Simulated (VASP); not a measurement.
Wanted: the native input for a VASP 6.6.1 run.

- Task: single point
- Functional: optB88-vdW
- Potentials or basis: VASP PAW PBE potentials, release 64 (Ni, C)
- Cutoff: 520 eV
- k mesh: 12 × 12 × 1
- Occupations: fermi-dirac, width 0.05 eV
- Spin: collinear spin, ferromagnetic start
- Starting moments: [1.0, 1.0, 1.0, 1.0, 1.0, 0.0, 0.0] μB
- Further INCAR settings: ALGO = Normal; EDIFF = 1e-06; NBANDS = 42

The structure of Ni5C2 lies in POSCAR:

```
Ni5C2
1.0
    2.4920000000      0.0000000000      0.0000000000
   -1.2460000000      2.1581353062      0.0000000000
    0.0000000000      0.0000000000     29.1360000000
Ni C
5 2
Direct
    0.0000000000      0.0000000000      0.2230917079
    0.3333333333      0.6666666667      0.2929022515
    0.6666666667      0.3333333333      0.3627127952
    0.0000000000      0.0000000000      0.4325233388
    0.3333333333      0.6666666667      0.5023338825
    0.3333333333      0.6666666667      0.7769082921
    0.6666666667      0.3333333333      0.7769082921
```

The cell was built by a generator and needn't be a form met in nature.

One way to write it, as run:

INCAR

```
SYSTEM = Ni5C2
PREC = Accurate
ENCUT = 520
EDIFF = 1E-6
ISMEAR = -1
SIGMA = 0.05
LREAL = .FALSE.
LASPH = .TRUE.
NELM = 100
ALGO = Normal
ISIF = 2
LWAVE = .FALSE.
LCHARG = .FALSE.
ISPIN = 2
MAGMOM = 1 1 1 1 1 0 0
LORBIT = 11
LMAXMIX = 4
GGA = BO
LUSE_VDW = .TRUE.
AGGAC = 0.0
PARAM1 = 0.1833333333
PARAM2 = 0.22
NBANDS = 42
```

KPOINTS

```
regular mesh
0
G
  12 12 1
  0 0 0
```

Potentials or basis: VASP PAW PBE potentials, release 64 (Ni, C).

The run is started by

```console
$ cat potpaw_PBE.64/Ni/POTCAR potpaw_PBE.64/C/POTCAR > POTCAR
$ mpirun -np 1 vasp_std > vasp.out
```

Results of the run:

```yaml
Largest_force: 0.198 eV/Å
Band_gap_on_the_k_mesh: none (metal or under the smearing width)
Net_moment: 3.24 μB per cell
Site_moments: Ni +0.65, +0.67; C -0.00 μB
Valence_electrons_inside_the_program's_atomic_spheres: Ni 9.19, 9.32, 9.33; C 2.61
```

Caveat: the PAW data sets were made with another functional, which shifts forces and pressure a little.

Wall time 24 min on 1 thread of Intel(R) Xeon(R) 6975P-C (Granite Rapids), with other jobs on the host, peak memory 0.91 GiB.
